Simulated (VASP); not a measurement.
# InSe: self-consistent run

InSe, R3m (no. 160), 4 atoms in the cell. PBE with D3(BJ); PAW potentials In_d, Se (PBE set).

The cell is changed on purpose: last atom moved by 0.05 Å along z, cell strained by +1.0% along z.

What the run is for: all.

## Input

INCAR:
```
ADDGRID = F
ALGO = Normal
EDIFF = 1E-8
EFERMI = MIDGAP
ENCUT = 620
GGA = PE
GGA_COMPAT = F
ISIF = 2
ISMEAR = 0
IVDW = 12
KPAR = 2
LASPH = T
LCHARG = F
LREAL = F
LWAVE = F
NBANDS = 43
NELM = 120
PREC = Accurate
SIGMA = 0.03
```

KPOINTS:
```
Automatic mesh
0
Gamma
  13 13 13
  0 0 0
```

POSCAR:
```
InSe
1.0
    2.0000000000      1.1547005384      8.5244000000
   -2.0000000000      1.1547005384      8.5244000000
    0.0000000000     -2.3094010768      8.5244000000
In Se
2 2
Direct
    0.8886000000      0.8886000000      0.8886000000
    0.0000000000      0.0000000000      0.0000000000
    0.1719000000      0.1719000000      0.1719000000
    0.3854747200      0.3854747200      0.3854747200
```

Commands:
```
cat potpaw_PBE.64/In_d/POTCAR potpaw_PBE.64/Se/POTCAR > POTCAR
mpirun -np 2 vasp_std > vasp.out
```

## Result

- Pressure (GPa): 0.05
- Gap on the mesh (eV): 0.570
- Fermi level (eV): 4.184

Levels at the zone centre (eV from the valence top there):

| 1 | 2 | 3 |
|---|---|---|
| 0.000 | 0.000 | 2.795 |

The largest force is 0.420 eV/A.

VASP 6.6.1 took 3476 s on 2 cores (Intel Xeon Platinum 8259CL @ 2.50GHz (Skylake/Cascade Lake)), a shared host.
